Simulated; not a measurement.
Trial structures of GdSi2O: starts and ends

Computed with an electronic-structure code, DFT PBE, scalar-relativistic, plane waves, PAW. All cells share a 420 eV cutoff and Γ-centred k meshes spaced at most about 0.3 Å⁻¹ (about 0.25 or finer for metals, 2π included). Collinear spin in cells that started with moments and kept them past the coarse steps, no spin elsewhere.

Each guess was relaxed in cell and atoms at zero pressure, within the symmetry of its start. All energies are static (0 K, no zero-point motion). Coordination counts Gd or Si atoms around O (for each partner element, those within 1.25 times its shortest distance or 1.15 times the sum of covalent radii, where it is the nearest in units of that sum or under 1.3; a plus sign parts groups by distance over the sum of covalent radii).

```csv
guess,made from,start group,V start (Å³/atom),end group,V end (Å³/atom),coordination at the end,gap on mesh (eV),largest moment (μB),E over the lowest end (meV/atom)
1,random cell,P4/mmm,18.7,P4/mmm,20.3,O 2+4,0,6.8,552
2,random cell,I4/mmm,19.4,I4/mmm,17.7,O 4,0,6.8,0
3,Mg2AgPd type,P4/mmm,16.3,P4/mmm,16.8,O 2,0,7.0,905
4,ZnCdS2 type,P-4m2,17.4,P-4m2,16.8,O 4,0,7.1,690
5,random cell,P4/mmm,18.2,?,?,?,?,?,?
```

Guess 5 as it starts:

Space group P4/mmm (No. 123). a = 4.368 Å, b = 4.368 Å, c = 3.809 Å, α = 90.00°, β = 90.00°, γ = 90.00°
```csv
atom,site,symmetry,x,y,z
Gd,1c,4/mmm,0.5000,0.5000,0.0000
Si,2g,4mm,0.0000,0.0000,0.7426
O,1d,4/mmm,0.5000,0.5000,0.5000
```

Problem. Predict the end of this guess and its energy over the lowest end.

Solution. It ends in space group P4/mmm (No. 123), with a = 4.250 Å, c = 4.497 Å, 20.3 Å³/atom and no gap, with moments up to 6.7 μB. It lies 0.43 eV/atom over the lowest end, above guess 2 and below guess 1. Counting Gd or Si atoms around O, this end has O 2 and the lowest (guess 2) has O 4. This end holds Si–Si chains (shortest 2.15 Å); the lowest (guess 2) holds Si–Si nets (shortest 2.40 Å).

```cif
data_structure
_symmetry_space_group_name_H-M 'P4/mmm'
_symmetry_Int_Tables_number 123
_cell_length_a 4.2498
_cell_length_b 4.2498
_cell_length_c 4.4967
_cell_angle_alpha 90.000
_cell_angle_beta 90.000
_cell_angle_gamma 90.000
_cell_volume 81.21
loop_
_atom_site_label
_atom_site_type_symbol
_atom_site_symmetry_multiplicity
_atom_site_Wyckoff_symbol
_atom_site_fract_x
_atom_site_fract_y
_atom_site_fract_z
_atom_site_occupancy
Gd1 Gd 1 c 0.50000 0.50000 0.00000 1
Si1 Si 2 g 0.00000 0.00000 0.76140 1
O1 O 1 d 0.50000 0.50000 0.50000 1
```

Formation energies are uncorrected and refer to the elements' standard structures at the same level (O₂ as a molecule).

Problem. Is the lowest end bound against the elements?

Solution. Yes: its formation energy is −1.07 eV/atom. A negative formation energy is needed for stability but isn't enough: competing phases decide.

The 4f shell of Gd is treated without a Hubbard U, which places its levels poorly. The magnetic state reached may not be the lowest. Cells relaxed within their symmetry can be saddle points. A lower structure may well exist outside this small set. Some types were kept out of the candidates beforehand, so the set may lack a known form.

Run times: 5 of the runs behind this (PBE cell relaxation; inputs of 4 atoms) took 5.1 to 21 min of wall time each (median 8.1 min), on one thread of AMD EPYC (Zen 3). Launch command: `dft run input.yaml --threads 1 --pin off --max-ram 2560MiB --backend cpu --events-out ev --progress --plain --runs-dir out`. The hosts were shared, so the times are rough. The program was a development build.
